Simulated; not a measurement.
Li started in the widest void in β-Si3N4, 43 atoms, charge +1 (first site at 0.068, 0.075, 0.448 in fractions of the cell)

All numbers come from an electronic-structure code (PAW, plane waves, no spin–orbit coupling) at the single k point (¼, ¼, ¼) without its symmetry partners. The atoms were relaxed with PBEsol in a fixed cell; other functionals are single points on those atoms unless said otherwise. The valence top and gap of the host come from its small cell on a dense mesh, with the band extrema sought between the mesh points, lined up by the mean potential, PBEsol gap 4.19 eV, HSE06 gap 5.76 eV. The charge correction uses an assumed dielectric constant of 8.

Cell: a = 7.625 Å, b = 7.625 Å, c = 8.731 Å, α = 90.00°, β = 90.00°, γ = 120.00°.

Nearest atoms after relaxation, from the placed atom (for vacancies from the middle of the vacant sites): N at 2.45 Å, N at 2.45 Å, N at 2.45 Å, N at 2.46 Å, N at 2.46 Å, N at 2.46 Å, Si at 2.81 Å, Si at 2.81 Å.

Chemical potentials μ are those of reference phases of the elements at zero temperature by the same functional (the usual solids, diamond for C, grey Sn, and the molecules H2, N2, O2, F2, Cl2, Br2 and S8).

| functional | E(defect) − E(host) − Σ nμ + q·E_VBM (eV) | monopole (eV) | alignment (eV) | formation energy at E_F = VBM (eV) | moment (μB) | wall time, shared host |
| --- | --- | --- | --- | --- | --- | --- |
| PBEsol | -2.56 | 0.33 | 0.21 | -2.02 | 0 (no spin) | 26 s on NVIDIA H100 (relaxation) |
| HSE06 | -3.32 | 0.33 | 0.22 | -2.77 | 0 (no spin) | 16 s on NVIDIA H100 |

All elements are taken at their own reference at once; growth conditions shift these energies, within the limits that competing phases set.

One k point and a cell of this size can leave errors of several tenths of an eV in such numbers.
